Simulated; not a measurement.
# CsPH2O2: reading a single point

```xyz
12
Lattice="3.7650 3.7558 0.0000 3.7650 -3.7558 0.0000 3.2652 0.0000 -6.6344" Properties=species:S:1:pos:R:3 pbc="T T T"
Cs    6.2139    1.0730   -4.9758
Cs    4.5813   -1.0730   -1.6586
P     6.2139   -2.4229   -4.9758
P     4.5813    2.4229   -1.6586
H     9.5335    0.4958   -5.8913
H     2.8944    0.4958   -4.0602
H     1.2618   -0.4958   -0.7431
H     7.9008   -0.4958   -2.5741
O     7.3893   -1.6325   -5.5692
O     5.0386   -1.6325   -4.3823
O     3.4060    1.6325   -1.0652
O     5.7567    1.6325   -2.2520
```

Level: r2SCAN, no spin polarisation; 500 eV; 5×5×4 Γ-centred mesh; fermi-dirac occupations (width 0.1 eV); the program, fixed geometry.

(1) Give the Bader charges.

(2) Which atom feels the largest force, and which way?

(3) Metal or insulator? Give the gap.

(4) Is it stable against the elements?

(5) What does the stress say?

Origin: a known structure type with other elements, at an estimated volume, so it need not be a known compound. Caveats: atoms or cell far from equilibrium.

Results:

(1) Bader charges in e: Cs +0.88, P +3.54, H -0.67, O -1.55. In the mean P gives up most and O takes most.

(2) The largest is on P3 (and as large on other atoms): 4.37 eV/Å, components (0.00, 4.37, 0.00). It makes 129° with the line to a nearest neighbour, H5 at 1.32 Å.

(3) The gap is 5.71 eV, indirect (the least direct gap found is 5.72 eV).

(4) -1.35 eV an atom against the elements' usual phases (free molecules for gases, crystals otherwise, with no correction for O₂ or N₂), so it is bound against them; other compounds may still compete. Relaxing would lower it.

(5) The pressure is 6.1 GPa (compression positive), so with the atoms held at these fractions the cell would first expand; the forces are large, so a full relaxation may end otherwise. The principal stresses 0.0, 6.4, 12.0 GPa differ, so its shape would change too.

Cost: the run behind this (12 atoms in its input) took 2.8 min (wall time) on one thread (processor not recorded). The program was a development build.
